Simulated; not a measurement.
CsCl, CsCl type, relaxed with r2SCAN in a plane-wave code. It is cubic, Pm-3m (No. 221); conventional cell a = 4.141 Å, 35.50 Å³ an atom. Cs is surrounded by 8 Cl at 3.59 Å; Cl is surrounded by 8 Cs at 3.59 Å.

The axes x, y and z are those of this cell:
```
Cs Cl
1.0
     4.14068    0.00000    0.00000
     0.00000    4.14068    0.00000
     0.00000    0.00000    4.14068
Cs Cl
1 1
Direct
  0.00000 0.00000 0.00000
  0.50000 0.50000 0.50000
```

Unstrained: The PBE gap is direct at Γ: 5.214 eV. The r2SCAN gap is direct at Γ: 5.913 eV. With HSE06 the gap is 6.527 eV and direct, at Γ. Meshes: PBE 6×6×6, r2SCAN 6×6×6, HSE06 4×4×4. Strains are changes of length per length. After each strain the atoms were relaxed again with r2SCAN in this cell and within any symmetry left, so distortions that break it or need a larger cell weren't tested; points keep the names that they have in the unstrained zone. No spin polarisation and no zero-point or thermal motion.

Q: Apply uniaxial -4.84 % along [111], other directions held. How far does the gap move, against the unstrained cell?

A: PBE: the gap goes from 5.214 to 5.331 eV (+0.118 eV); with r2SCAN the top three valence levels at Γ, degenerate before, become 1+2 from the top over 73 meV. r2SCAN: the gap goes from 5.913 to 5.825 eV (-0.088 eV). HSE06: the gap goes from 6.527 to 6.608 eV (+0.081 eV). The r2SCAN energy rises by 10.1 meV an atom.

Q: Apply epitaxial +4.61 % in the plane normal to [111], free normal strain -2.79 %. How far does the gap move, against the unstrained cell?

A: PBE: the gap goes from 5.214 to 4.902 eV (-0.312 eV); with r2SCAN the top three valence levels at Γ, degenerate before, become 1+2 from the top over 59 meV. r2SCAN: the gap goes from 5.913 to 5.657 eV (-0.256 eV). HSE06: the gap goes from 6.527 to 6.191 eV (-0.335 eV). The r2SCAN energy rises by 13.5 meV an atom.

Q: Estimate what isotropic +4.12 % on every length does to the gap.

A: PBE: the gap goes from 5.214 to 4.707 eV (-0.506 eV). r2SCAN: the gap goes from 5.913 to 5.452 eV (-0.461 eV). HSE06: the gap goes from 6.527 to 5.983 eV (-0.544 eV). The r2SCAN energy rises by 26.2 meV an atom.

Spin-orbit coupling is left out.

The meshes of the hybrids are coarse, so their gaps aren't converged to the digits shown.

The splittings at Γ are without spin-orbit coupling, which regroups them where it is of like size.

Wall-clock times with 2 atoms in the input: PBE single point (3 runs), 0.63 to 0.81 s each on 4 threads; PBE band structure, 1.2 s on 2 threads; r2SCAN single point (4 runs), 1.4 to 2 s each on 2 to 4 threads; PBE relaxation, 2.1 s on 2 threads; r2SCAN relaxation, 6.2 s on 2 threads; HSE06 single point (4 runs), 15 to 20 s each on 2 to 4 threads. They ran on Arm Neoverse V2 (where recorded). Launch command of the longest: `dft run input.yaml --threads 2 --pin off --max-ram 2211MiB --backend cpu --events-out ev --progress --plain --runs-dir out`. The times give a sense of scale, and aren't a controlled comparison. Some hosts were shared with other jobs. The program was a development build.
